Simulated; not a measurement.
**Ni27HC18 slab: levels of theory**

The task, for Ni27HC18 slab: compare levels of theory; the runs are relaxing the atoms, phonons and single point.

Computed with an electronic-structure code (DFT PBE+D3(BJ), scalar-relativistic, plane waves, PAW, and further levels as typed in the inputs, unless a step's input says otherwise).

### Step 1. The structure to begin with

Symmetry: P3m1, No. 156, trigonal system. Conventional cell: a = 7.476 Å, b = 7.476 Å, c = 23.189 Å, α = 90.00°, β = 90.00°, γ = 120.00°. Ni (site symmetry 3m) is surrounded by 9 Ni at 2.49 Å. Ni (site symmetry 1) is surrounded by 9 Ni at 2.49 Å. Ni (site symmetry m) has 12 Ni at 2.49 Å as nearest neighbours. Around Ni (site symmetry m) lie 1 C at 2.12 Å. Only part of the 18 independent sites is listed.

Structure file:

```xyz
46
Lattice="7.4755 0.0000 0.0000 3.7378 6.4740 0.0000 0.0000 0.0000 23.1892" Properties=species:S:1:pos:R:3 pbc="T T T"
Ni    1.2459    0.7193    8.5000
Ni    3.7378    0.7193    8.5000
Ni    6.2296    0.7193    8.5000
Ni    2.4918    2.8773    8.5000
Ni    4.9837    2.8773    8.5000
Ni    7.4755    2.8773    8.5000
Ni    3.7378    5.0353    8.5000
Ni    6.2296    5.0353    8.5000
Ni    8.7215    5.0353    8.5000
Ni    0.0000    1.4387   10.5346
Ni    2.4918    1.4387   10.5346
Ni    4.9837    1.4387   10.5346
Ni    1.2459    3.5967   10.5346
Ni    3.7378    3.5967   10.5346
Ni    6.2296    3.5967   10.5346
Ni    2.4918    5.7547   10.5346
Ni    4.9837    5.7547   10.5346
Ni    7.4755    5.7547   10.5346
Ni    0.0000    0.0000   12.5692
Ni    2.4918    0.0000   12.5692
Ni    4.9837    0.0000   12.5692
Ni    1.2459    2.1580   12.5692
Ni    3.7378    2.1580   12.5692
Ni    6.2296    2.1580   12.5692
Ni    2.4918    4.3160   12.5692
Ni    4.9837    4.3160   12.5692
Ni    7.4755    4.3160   12.5692
C     0.0000    0.0000   14.6892
C     1.2459    0.7193   14.6492
C     1.2459    2.1580   14.6892
C     2.4918    2.8773   14.6492
C     2.4918    4.3160   14.6892
C     3.7378    5.0353   14.6492
C     2.4918    0.0000   14.6892
C     3.7378    0.7193   14.6492
C     3.7378    2.1580   14.6892
C     4.9837    2.8773   15.0492
C     4.9837    4.3160   14.6892
C     6.2296    5.0353   14.6492
C     4.9837    0.0000   14.6892
C     6.2296    0.7193   14.6492
C     6.2296    2.1580   14.6892
C     7.4755    2.8773   14.6492
C     7.4755    4.3160   14.6892
C     8.7215    5.0353   14.6492
H     4.9837    2.8773   16.1692
```

### Step 2. Relaxing the atoms: Ni27HC18 slab

input.yaml reads:

```yaml
crystal:
  lattice:
    - [7.4755328907, 0.0, 0.0]
    - [3.7377664454, 6.4740013902, 0.0]
    - [0.0, 0.0, 23.1891646972]
  atoms:
    - { symbol: Ni, position: [0.1111111111, 0.1111111111, 0.3665505037], spin: 0.6 }
    - { symbol: Ni, position: [0.4444444444, 0.1111111111, 0.3665505037], spin: 0.6 }
    - { symbol: Ni, position: [0.7777777778, 0.1111111111, 0.3665505037], spin: 0.6 }
    - { symbol: Ni, position: [0.1111111111, 0.4444444444, 0.3665505037], spin: 0.6 }
    - { symbol: Ni, position: [0.4444444444, 0.4444444444, 0.3665505037], spin: 0.6 }
    - { symbol: Ni, position: [0.7777777778, 0.4444444444, 0.3665505037], spin: 0.6 }
    - { symbol: Ni, position: [0.1111111111, 0.7777777778, 0.3665505037], spin: 0.6 }
    - { symbol: Ni, position: [0.4444444444, 0.7777777778, 0.3665505037], spin: 0.6 }
    - { symbol: Ni, position: [0.7777777778, 0.7777777778, 0.3665505037], spin: 0.6 }
    - { symbol: Ni, position: [-0.1111111111, 0.2222222222, 0.454288996], spin: 0.6 }
    - { symbol: Ni, position: [0.2222222222, 0.2222222222, 0.454288996], spin: 0.6 }
    - { symbol: Ni, position: [0.5555555556, 0.2222222222, 0.454288996], spin: 0.6 }
    - { symbol: Ni, position: [-0.1111111111, 0.5555555556, 0.454288996], spin: 0.6 }
    - { symbol: Ni, position: [0.2222222222, 0.5555555556, 0.454288996], spin: 0.6 }
    - { symbol: Ni, position: [0.5555555556, 0.5555555556, 0.454288996], spin: 0.6 }
    - { symbol: Ni, position: [-0.1111111111, 0.8888888889, 0.454288996], spin: 0.6 }
    - { symbol: Ni, position: [0.2222222222, 0.8888888889, 0.454288996], spin: 0.6 }
    - { symbol: Ni, position: [0.5555555556, 0.8888888889, 0.454288996], spin: 0.6 }
    - { symbol: Ni, position: [0.0, 0.0, 0.5420274883], spin: 0.6 }
    - { symbol: Ni, position: [0.3333333333, 0.0, 0.5420274883], spin: 0.6 }
    - { symbol: Ni, position: [0.6666666667, 0.0, 0.5420274883], spin: 0.6 }
    - { symbol: Ni, position: [0.0, 0.3333333333, 0.5420274883], spin: 0.6 }
    - { symbol: Ni, position: [0.3333333333, 0.3333333333, 0.5420274883], spin: 0.6 }
    - { symbol: Ni, position: [0.6666666667, 0.3333333333, 0.5420274883], spin: 0.6 }
    - { symbol: Ni, position: [0.0, 0.6666666667, 0.5420274883], spin: 0.6 }
    - { symbol: Ni, position: [0.3333333333, 0.6666666667, 0.5420274883], spin: 0.6 }
    - { symbol: Ni, position: [0.6666666667, 0.6666666667, 0.5420274883], spin: 0.6 }
    - { symbol: C, position: [0.0, 0.0, 0.6334494963] }
    - { symbol: C, position: [0.1111111111, 0.1111111111, 0.6317245528] }
    - { symbol: C, position: [0.0, 0.3333333333, 0.6334494963] }
    - { symbol: C, position: [0.1111111111, 0.4444444444, 0.6317245528] }
    - { symbol: C, position: [0.0, 0.6666666667, 0.6334494963] }
    - { symbol: C, position: [0.1111111111, 0.7777777778, 0.6317245528] }
    - { symbol: C, position: [0.3333333333, 0.0, 0.6334494963] }
    - { symbol: C, position: [0.4444444444, 0.1111111111, 0.6317245528] }
    - { symbol: C, position: [0.3333333333, 0.3333333333, 0.6334494963] }
    - { symbol: C, position: [0.4444444444, 0.4444444444, 0.6489739882] }
    - { symbol: C, position: [0.3333333333, 0.6666666667, 0.6334494963] }
    - { symbol: C, position: [0.4444444444, 0.7777777778, 0.6317245528] }
    - { symbol: C, position: [0.6666666667, 0.0, 0.6334494963] }
    - { symbol: C, position: [0.7777777778, 0.1111111111, 0.6317245528] }
    - { symbol: C, position: [0.6666666667, 0.3333333333, 0.6334494963] }
    - { symbol: C, position: [0.7777777778, 0.4444444444, 0.6317245528] }
    - { symbol: C, position: [0.6666666667, 0.6666666667, 0.6334494963] }
    - { symbol: C, position: [0.7777777778, 0.7777777778, 0.6317245528] }
    - { symbol: H, position: [0.4444444444, 0.4444444444, 0.6972724075] }
magnetization:
  spin_polarized: true
scf:
  occupations: { method: gaussian, width: 0.1 }
output:
  forces: true
  populations: true
  write_density: true
  write_potential: true
  elf: true
  volumetric_format: npy
hamiltonian:
  xc: pbe
  dispersion: d3bj
kpoints:
  mp_grid: { grid: [4, 4, 1] }
efield:
  axis: 3
  dipole_correction: true
relax:
  f_tol: 0.02
  max_steps: 80
  constraints: [{ sites: [0, 1, 2, 3, 4, 5, 6, 7, 8] }]
```

Started as:

```
$ dft run input.yaml --threads 8 --pin off --max-ram 20480MiB --backend cpu --events-out ev --progress --plain --runs-dir out
```

The program printed:

```text
Warning: RAYON_NUM_THREADS=8 ignored (pool sized by the plan → 8); use --threads N
Engine: dft, aarch64-unknown-linux-gnu
Pseudopotentials: kind: paw
Pseudopotential: Ni, paw, valence charge 18, recommended cutoff 420 eV (normal), Ni.paw
Pseudopotential: C, paw, valence charge 4, recommended cutoff 420 eV (normal), C.paw
Pseudopotential: H, paw, valence charge 1, recommended cutoff 420 eV (normal), H.paw
Functional definition: PBE
  parameter kappa = 0.804
  parameter beta = 0.06672455060314922
  exchange = pbe_x(kappa = kappa, mu = beta*pi^2/3)
  correlation = pbe_c(beta = beta)
Crystal: 46 atoms, lattice volume = 1122.277 Å³
Basis set: ecut = 420 eV, 21989 PW (Γ), exchange–correlation on 100×100×320 points (8 copies of the dense FFT grid, shifted against one another)
Bands: 346, of which v1, the nominal top of the filled ones, is band 280 counted from 1 (279 counted from 0)
Symmetry: 6 space group operations
k-points: 4 of 16 (time reversal used)
Non-local potential: Ni, projectors of the file, l = 0: 3, l = 1: 2, l = 2: 3, l = 3: 1
Non-local potential: C, projectors of the file, l = 0: 2, l = 1: 2, l = 2: 1
Non-local potential: H, projectors of the file, l = 0: 2, l = 1: 1
PAW form: soft (Blöchl's): semilocal exchange-correlation on the pseudo side does not see the compensation charge
PAW one-centre angular grid: Ni, 590 points (default); XC on 64 Gauss nodes
PAW one-centre angular grid: C, 110 points (default); XC on 64 Gauss nodes
PAW one-centre angular grid: H, 110 points (default); XC on 64 Gauss nodes
Initial density: superposition of atomic densities (neutral atoms: chi_scale 0, normalization atom)
Starting moments: Σ|m| = 16.2 μB on 27 of 46 sites
Initial wavefunctions: pseudopotential atomic-orbital guess
Functional: x = pbe(κ = 0.804, μ = 0.2195149727645171), c = pbe(β = 0.06672455060314922)
SCF iter   1: F=—  HF=-162184.878886 eV  |F-HF|=—  |Δ(HF+E_count)|=         —  Δρ=3.77e-2 (↑2.65e-2 ↓3.77e-2)  dr2=3.65e1  dr2_m=2.87e0  M=19.132 μB ∫|m|=19.996 μB  β_m=1.00  ethr=3.10e-3  p=0.000 e·Å  D=1.51e-6 V/Å  ΔV_dip=-0.00 eV  dr2_dipole=6.22e-1  V_vac-E_F(+/−)=7.26/7.26 eV  ⟨swp⟩=7.8  Hψ=12971  notcnv=0  defer=199
Mixer restart at iter 1: flushing history
efield: sawtooth ramp at fractional position 0.9819 (placed from the atoms, in the widest stretch of the axis that holds none; the zero of the levels goes with the place), width 0.1000; the density the first Hamiltonian is built on has a dipole p = 0.000 e·Å; the dipole correction subtracts the counter field D = 1.51e-6 V/Å, which shifts the + side's vacuum level by -0.00 eV against the − side's; the planar-averaged density in the ramp window peaks in size at 1.6e-5 e/Å³
preconditioner: auto → LDOS  [metal: Δε(μ)=0.011 eV  Ē_g=8.310 eV  σ=0.100 eV  W_gap=0.06  n_scr=262 (ndim 8)  ℏωp=20.5 eV  f_vac=0.582  D(μ)=56.00/eV (n_scr^D=526)]
spin=Collinear: LDOS preconditioning applied to the charge; magnetization (m = ρ↑ − ρ↓) channel mixes plain (no charge-response kernel on spin).
SCF iter   2: F=—  HF=-162185.852417 eV  |F-HF|=—  |Δ(HF+E_count)|=   9.74e-1  Δρ=1.87e-2 (↑1.87e-2 ↓1.74e-2)  dr2=1.42e1  dr2_m=1.02e-1  M=19.421 μB ∫|m|=20.981 μB  β_m=0.39  ethr=3.10e-3  p=0.239 e·Å  D=3.86e-2 V/Å  ΔV_dip=-0.90 eV  dr2_dipole=1.02e0  V_vac-E_F(+/−)=5.54/6.43 eV  ⟨swp⟩=2.1  Hψ=4647  notcnv=0  defer=373
density mixer auto → msr1: a metal under ldos (density of states about μ 3.09 of a free-electron gas's, 262 screened modes)
SCF iter   3: F=—  HF=-162197.430954 eV  |F-HF|=—  |Δ(HF+E_count)|=    1.16e1  Δρ=9.29e-3 (↑8.48e-3 ↓9.29e-3)  dr2=4.05e0  dr2_m=3.66e-2  M=19.850 μB ∫|m|=21.874 μB  β_m=0.45  ethr=2.54e-3  p=0.432 e·Å  D=6.97e-2 V/Å  ΔV_dip=-1.62 eV  dr2_dipole=5.44e-1  V_vac-E_F(+/−)=4.13/5.75 eV  ⟨swp⟩=3.0  Hψ=4397  notcnv=0  defer=373
[... 117 lines left out ...]
    - { symbol: Ni, position: [0.22255110450827387, 0.5553911144125299, 0.4522330804384653] }
    - { symbol: Ni, position: [0.55539111441253, 0.5553911144125298, 0.4522330804384653] }
    - { symbol: Ni, position: [-0.11135363862599179, 0.888646361374008, 0.45187641869462736] }
    - { symbol: Ni, position: [0.22250131906535126, 0.888330695202631, 0.4515076915334928] }
    - { symbol: Ni, position: [0.5560406105853171, 0.8886463613740081, 0.45187641869462736] }
    - { symbol: Ni, position: [0.00021659756191240838, 0.00021659756191240917, 0.5367992794300365] }
    - { symbol: Ni, position: [0.33290013820950853, 0.0002165975619124091, 0.5367992794300365] }
    - { symbol: Ni, position: [0.6657222610261487, 0.0018888112810362227, 0.5381703594996383] }
    - { symbol: Ni, position: [0.0002165975619123628, 0.3329001382095086, 0.5367992794300365] }
    - { symbol: Ni, position: [0.3343034063458731, 0.334303406345873, 0.5388625264230218] }
    - { symbol: Ni, position: [0.6647265206415877, 0.334303406345873, 0.5388625264230218] }
    - { symbol: Ni, position: [0.0018888112810362956, 0.6657222610261486, 0.5381703594996383] }
    - { symbol: Ni, position: [0.3343034063458727, 0.6647265206415877, 0.5388625264230218] }
    - { symbol: Ni, position: [0.6657222610261488, 0.6657222610261485, 0.5381703594996383] }
    - { symbol: C, position: [-7.639163796763775e-5, -7.639163796763672e-5, 0.6263309425900876] }
    - { symbol: C, position: [0.11111111111111113, 0.11111111111111113, 0.6258773759647234] }
    - { symbol: C, position: [-7.639163796768766e-5, 0.33348611660926875, 0.6263309425900876] }
    - { symbol: C, position: [0.11194176765042063, 0.4441732462396756, 0.6275704045245287] }
    - { symbol: C, position: [-0.00017359488709867144, 0.6667534641102162, 0.6299839901386596] }
    - { symbol: C, position: [0.11194176765042058, 0.7772183194432373, 0.6275704045245287] }
    - { symbol: C, position: [0.3334861166092686, -7.639163796763672e-5, 0.6263309425900876] }
    - { symbol: C, position: [0.4441732462396757, 0.1119417676504206, 0.6275704045245287] }
    - { symbol: C, position: [0.3338512826288427, 0.3338512826288428, 0.6277936797012369] }
    - { symbol: C, position: [0.44444444444444453, 0.44444444444444453, 0.6485481339215594] }
    - { symbol: C, position: [0.3338512826288428, 0.6656307680756479, 0.6277936797012369] }
    - { symbol: C, position: [0.4441732462396757, 0.777218319443237, 0.6275704045245287] }
    - { symbol: C, position: [0.6667534641102162, -0.0001735948870986655, 0.6299839901386596] }
    - { symbol: C, position: [0.7772183194432372, 0.1119417676504206, 0.6275704045245287] }
    - { symbol: C, position: [0.665630768075648, 0.3338512826288428, 0.6277936797012369] }
    - { symbol: C, position: [0.777218319443237, 0.44417324623967563, 0.6275704045245287] }
    - { symbol: C, position: [0.6667534641102162, 0.6667534641102162, 0.6299839901386596] }
    - { symbol: C, position: [0.7777777777777778, 0.7777777777777778, 0.631009719254754] }
    - { symbol: H, position: [0.44444444444444453, 0.44444444444444453, 0.6967219756426717] }
--- Löwdin populations: 46 sites ---
  site symbol       q [e]    m [muB]
     0     Ni     17.7979     0.7591
     1     Ni     17.8018     0.7673
     2     Ni     17.8018     0.7673
     3     Ni     17.8018     0.7673
     4     Ni     17.7973     0.7502
     5     Ni     17.8018     0.7673
     6     Ni     17.8018     0.7673
     7     Ni     17.8018     0.7673
     8     Ni     17.8040     0.7611
     9     Ni     17.7497     0.7289
    10     Ni     17.7497     0.7289
    11     Ni     17.7446     0.7541
    12     Ni     17.7377     0.7666
    13     Ni     17.7446     0.7541
    14     Ni     17.7446     0.7541
    15     Ni     17.7377     0.7666
    16     Ni     17.7497     0.7289
    17     Ni     17.7377     0.7666
    18     Ni     17.6686     0.5588
    19     Ni     17.6686     0.5588
    20     Ni     17.6618     0.6112
    21     Ni     17.6686     0.5588
    22     Ni     17.6718     0.5328
    23     Ni     17.6718     0.5328
    24     Ni     17.6618     0.6112
    25     Ni     17.6718     0.5328
    26     Ni     17.6618     0.6112
    27      C      4.0627    -0.0283
    28      C      4.0345     0.0395
    29      C      4.0627    -0.0283
    30      C      4.0323     0.0475
    31      C      4.0701    -0.0073
    32      C      4.0323     0.0475
    33      C      4.0627    -0.0283
    34      C      4.0323     0.0475
    35      C      4.0769    -0.0270
    36      C      4.1117     0.0011
    37      C      4.0769    -0.0270
    38      C      4.0323     0.0475
    39      C      4.0701    -0.0073
    40      C      4.0323     0.0475
    41      C      4.0769    -0.0270
    42      C      4.0323     0.0475
    43      C      4.0701    -0.0073
    44      C      4.0195     0.0364
    45      H      0.8291    -0.0001
  spilling = 0.011214 (of n_electrons = 559.000000)
```

It took 8.5 min on 8 threads of Arm Neoverse V2, shared host; peak memory 14 GiB.

The steps of the relaxation:

| step | E - E(step 1) (eV/cell) | largest force component (eV/Å) |
| --- | --- | --- |
| 1 | 0.0000 | 1.8562 |
| 2 | -0.2643 | 0.6774 |
| 3 | -0.3521 | 0.0888 |
| 4 | -0.3560 | 0.0374 |
| 5 | -0.3568 | 0.0096 |

Step 1 is the start.

The cell repeats along c, and a dipole correction in the vacuum removes the field between the copies.

Atoms 1, 2, 3, 4, 5, 6, 7, 8, 9, counted from 1, stay fixed.

Density in a lattice plane of the grid's cell (edges 7.48 and 23.19 Å, at 0.444 of the third edge), which holds Ni and C and H.

Ten even steps from '0' (-0.01 e/Å³) to '9' (16.00 e/Å³):
```
00000000
00000000
00000000
00000000
00000000
00000000
00001000
00000000
00000000
00000000
00000000
00000000
09023080
00000000
00000000
00000000
00000000
00000000
00000000
00000000
```
Columns run along the first of these edges and rows up along the second, over one cell in 8 and 20 even steps from the bottom left corner. Atoms in the plane (fractional): Ni at (0.11, 0.37), Ni at (0.44, 0.37), Ni at (0.78, 0.37), C at (0.11, 0.63), C at (0.44, 0.65), C at (0.78, 0.63), H at (0.44, 0.70).

ELF in the same plane.

Values, 12 rows by 6 columns:
```
0.00 0.00 0.00 0.00 0.00 0.00
0.00 0.00 0.00 0.00 0.00 0.00
0.00 0.00 0.34 0.78 0.00 0.00
0.40 0.55 0.47 0.67 0.35 0.53
0.20 0.32 0.19 0.12 0.22 0.31
0.24 0.25 0.24 0.25 0.24 0.25
0.22 0.26 0.22 0.26 0.22 0.26
0.18 0.18 0.18 0.17 0.19 0.18
0.02 0.02 0.02 0.02 0.02 0.02
0.00 0.00 0.00 0.00 0.00 0.00
0.00 0.00 0.00 0.00 0.00 0.00
0.00 0.00 0.00 0.00 0.00 0.00
```
Columns run along the first of these edges and rows up along the second, over one cell in 6 and 12 even steps from the bottom left corner. Atoms in the plane (fractional): Ni at (0.11, 0.37), Ni at (0.44, 0.37), Ni at (0.78, 0.37), C at (0.11, 0.63), C at (0.44, 0.65), C at (0.78, 0.63), H at (0.44, 0.70).

Both are smooth fields of the valence electrons: close to the nuclei they are not physical.

Spin density (up less down) in a lattice plane of the grid's cell (edges 7.48 and 23.19 Å, at 0.444 of the third edge), which holds Ni and C and H.

Values in e/Å³, 12 rows by 6 columns:
```
 0.00  0.00  0.00  0.00  0.00  0.00
 0.00  0.00  0.00  0.00  0.00  0.00
 0.00  0.00  0.00  0.00  0.00  0.00
 0.00  0.01  0.00  0.00  0.00  0.01
 0.00  0.00  0.00  0.00  0.00  0.00
-0.01 -0.01 -0.01 -0.01 -0.01 -0.01
-0.01 -0.01 -0.01 -0.01 -0.01 -0.01
 0.00  0.05  0.00  0.04  0.00  0.04
 0.00  0.00  0.00  0.00  0.00  0.00
 0.00  0.00  0.00  0.00  0.00  0.00
 0.00  0.00  0.00  0.00  0.00  0.00
 0.00  0.00  0.00  0.00  0.00  0.00
```
Columns run along the first of these edges and rows up along the second, over one cell in 6 and 12 even steps from the bottom left corner. Atoms in the plane (fractional): Ni at (0.11, 0.37), Ni at (0.44, 0.37), Ni at (0.78, 0.37), C at (0.11, 0.63), C at (0.44, 0.65), C at (0.78, 0.63), H at (0.44, 0.70).

Maxima of ELF outside the ion cores: 1.00 at H; 0.95 on the C–C line, 0.7 Å from C; 0.76 on the C–Ni line, 0.8 Å from C.

[end of part 1 of 2]
